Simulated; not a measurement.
System: Hg₂HO (wurtzite prototype, strained and with displaced atoms), 4 atoms in the cell.

These are results of PBE with spin–orbit coupling, plane waves, norm-conserving pseudopotentials in a development build, not measurements.

Cutoff 1143 eV; k-mesh 2×2×1 shifted by (0.5, 0.5, 0) steps; Fermi–Dirac smearing of 0.15 eV.

```yaml
crystal:
  lattice:
    - [3.71028, 0.03388, -0.11181]
    - [-1.82580, 3.22251, 0.12326]
    - [-0.18259, 0.12700, 5.93966]
  atoms:
    - { symbol: O, position: [0.93671, 0.46238, 0.28357] }
    - { symbol: H, position: [0.26157, 0.09620, 0.89353] }
    - { symbol: Hg, position: [0.94470, 0.43763, 0.65172] }
    - { symbol: Hg, position: [0.29792, 0.10588, 0.14592] }
```
Lattice in Å, positions in fractions of it.

Forces on the other atoms:

```json
{"atom": "O1", "Fx (eV/Å)": "0.495", "Fy (eV/Å)": "-0.453", "Fz (eV/Å)": "0.088"}
{"atom": "Hg4", "Fx (eV/Å)": "-0.007", "Fy (eV/Å)": "0.427", "Fz (eV/Å)": "1.686"}
```

(1) What forces (eV/Å) act on Hg3 and H2, and what is the pressure?

Answers

(1) Hg3: (-0.404, 0.267, 1.172); H2: (-0.083, -0.240, -2.947). The pressure is 5.68 GPa.

The stress includes the program's correction for the finite plane-wave basis.

The k-mesh is coarse, so these values belong to this mesh and can lie far from the converged ones. The elements were drawn onto a prototype; most such cells aren't known phases.
